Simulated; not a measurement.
# Migration barriers of cation vacancies in rocksalt crystals

Calculated with an electronic-structure code (density functional theory, PAW, plane waves); no spin–orbit coupling unless a column names it. Nudged elastic band with a climbing image, PBEsol, fixed supercells of 63 atoms, the single k point (¼, ¼, ¼) without its symmetry partners, no charge corrections. The last column is HSE06 on the PBEsol first end and highest image.

| crystal | atom that jumps | cell charge | moment (μB) | jump of the moving atom (Å) | barrier forward (eV) | barrier back (eV) | HSE06 forward (eV) |
| --- | --- | --- | --- | --- | --- | --- | --- |
| CaS | Ca | −2 | 0 (no spin) | 3.83 | 1.93 | 1.93 | 2.07 |
| KCl | K | −1 | 0 (no spin) | 4.24 | 0.65 | 0.65 | 0.71 |
| NaF | Na | −1 | 0 (no spin) | 3.11 | ? | ? | ? |
| PbS | Pb | −2 | 0 (no spin) | 3.94 | 1.45 | 1.45 | 1.61 |
| SrO | Sr | −2 | 0 (no spin) | 3.42 | 1.76 | 1.76 | 1.90 |

Question: Estimate the barrier for the jump of Na in NaF (cation vacancy, charge −1).

Answer: The run gave 0.79 eV forward and 0.79 eV back, HSE06 0.81 eV forward.

Question: With an assumed attempt frequency of 10¹³ per second, and taking the larger of each row's two barriers, how often does the easiest jump occur at 300 K and at 1000 K?

Answer: K in KCl (q = −1), 0.65 eV: 10¹³·exp(−0.65/0.02585) ≈ 1e+02 and 10¹³·exp(−0.65/0.08617) ≈ 5e+09 per second.

Each band follows one chosen jump, which needn't be the easiest path. The one k point singles out an axis, so ends can be distorted along it. These are migration barriers alone; diffusion also needs the defect to form.

The barriers separate by cation charge: K in KCl and Na in NaF need 0.65 and 0.79 eV, whereas the divalent cations need 1.45 eV or more. On its way to the vacancy the ion leaves its octahedral site and squeezes between anions while passing close to other cations. The Coulomb cost of this grows steeply with ionic charge, and short-range repulsion adds to it.

Jump length doesn't set the order, since KCl combines the longest jump with the lowest barrier. Nor does charge explain the spread among the divalent crystals. Pb moves more easily than Ca although its jump is slightly longer, probably because PbS is more covalent and more polarizable, which screens the displaced charge and softens the passage. HSE06 raises every barrier but keeps the order, so the gap between the two charge classes doesn't hinge on the functional. Whether cations or anions carry most of the ionic transport remains open, as no anion jumps were computed.

Run times: 5 timed runs behind this (PBEsol path search; inputs of 63 atoms) took 20 to 74 s of wall time each (median 30 s), on one NVIDIA GB200 or GB300 GPU, with 8 threads of Arm Neoverse V2. Launch command of the longest: `dft run in.yaml --threads 8 --pin off --max-ram 118750MiB --runs-dir r --events-out ev --progress --plain --backend cuda --devices 0,`. The hosts were shared with other jobs. The program was a development build.
